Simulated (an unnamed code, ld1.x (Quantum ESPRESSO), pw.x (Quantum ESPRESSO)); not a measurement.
**Equation-of-state test of one PAW potential (H (Z = 1))**

H, PAW, made with ld1.x (Quantum ESPRESSO) 7.5 (PBEsol, scalar-relativistic). Core none, reference 1s1. Waves: 1s (bound): rcut 1.20, rcutus 1.50 bohr; 1s channel at 3.1 Ry: rcut 1.20, rcutus 1.50 bohr; 2p channel at -0.1 Ry: rc 1.45 bohr. Local part: the p channel. Core correction: none. Augmentation charge: PSQ, inside the norm-conserving radii.

Crystal test: bcc H in pw.x 7.5, no spin, 18³ k-points, Fermi–Dirac smearing 0.01 Ry, cutoffs 40/320 Ry. The reference is all-electron LAPW (unnamed code) with the same functional, mesh and smearing; V0 and B0 come from Birch–Murnaghan fits to the pressures at five volumes. Errors are pseudo minus all-electron; Δ is the rms difference of the E(V) curves that follow from these fits, minima aligned, over ±6 % about the mean V0. Mesh and smearing are coarse, so the numbers serve the comparison and aren't converged zero-temperature values; the lattice is a test structure that the element need not adopt.

```tsv
V (Å³/atom)	P all-electron (GPa)	P pseudo (GPa)
2.828	3.50	4.40
2.903	0.38	1.22
2.977	-2.42	-1.63
3.051	-4.93	-4.20
3.126	-7.19	-6.51
```

All-electron: a0 = 1.799 Å (V0 = 2.91 Å³/atom), B0 = 114.0 GPa.

Pseudopotential: mean pressure error (GPa): +0.79; a0 (Å): 1.804; a0 error (%): +0.24; B0 error (%): -0.4; Δ (meV/atom): 0.5.

Q: At the middle volume, how do free energy and pressure move when the wave cutoff is lowered (ecutrho held at 320 Ry)?

A:

```
cutoff (Ry)  shift of F (meV/atom)  shift of P (GPa)
         18                   +8.0             -0.54
         24                   +3.3             +0.06
         32                   +1.2             -0.00
```

The run at the middle volume (195 k-points, 4 iterations) took about 1 s on one core of a shared host (Neoverse-V1, 32 threads, 247 GiB, load 13).
